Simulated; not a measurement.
Two states of GdTiAs

```yaml
crystal:
  lattice:
    - [-0.01938, 4.28531, -0.00924]
    - [4.27103, -0.01938, -0.00846]
    - [2.14233, 2.15099, -7.99224]
  atoms:
    - { symbol: Gd, position: [0.33614, 0.30511, 0.35012] }
    - { symbol: Gd, position: [0.66983, 0.69037, 0.64704] }
    - { symbol: Ti, position: [0.49621, 0.99065, 0.00126] }
    - { symbol: Ti, position: [0.99983, 0.51844, 0.99664] }
    - { symbol: As, position: [0.11304, 0.14996, 0.74643] }
    - { symbol: As, position: [0.86429, 0.90271, 0.24852] }
```

The numbers come from plane-wave PAW DFT: PBE, 420 eV, 4×5×3 (shifted by 0.5, 0, 0 steps) k points, fermi-dirac occupations (width 0.1 eV). Nothing was relaxed.

State A: Gd1 up, Gd2 down, Ti3 up, Ti4 up (collinear spin). State B: Gd1 up, Gd2 up, Ti3 up, Ti4 up (collinear spin).

Which state is lower, and how do they differ?

State B is lower by 18.7 meV an atom at zero smearing; in free energy at this smearing B lies -16.5 meV an atom from A.

```
state  free energy (meV/atom)  largest moment in a small sphere (μB)  net moment (μB/cell)  gap on mesh (eV)  pressure (GPa)  largest force (eV/Å)
    A                    16.5                                   7.01                  1.53             metal           -10.2                  0.87
    B                     0.0                                   7.09                 16.13             metal           -10.1                  0.87
```

Origin: a cell with some sites substituted, so it need not be a known compound. Caveats: the k mesh is coarse if the cell is a metal; atoms or cell far from equilibrium; f shells without a U or exact exchange are poorly placed.

Of two timed runs behind this (inputs of 6 atoms), the shorter took 74 s of wall time and the longer 1.7 min, on one thread (processor not recorded). The program was a development build.
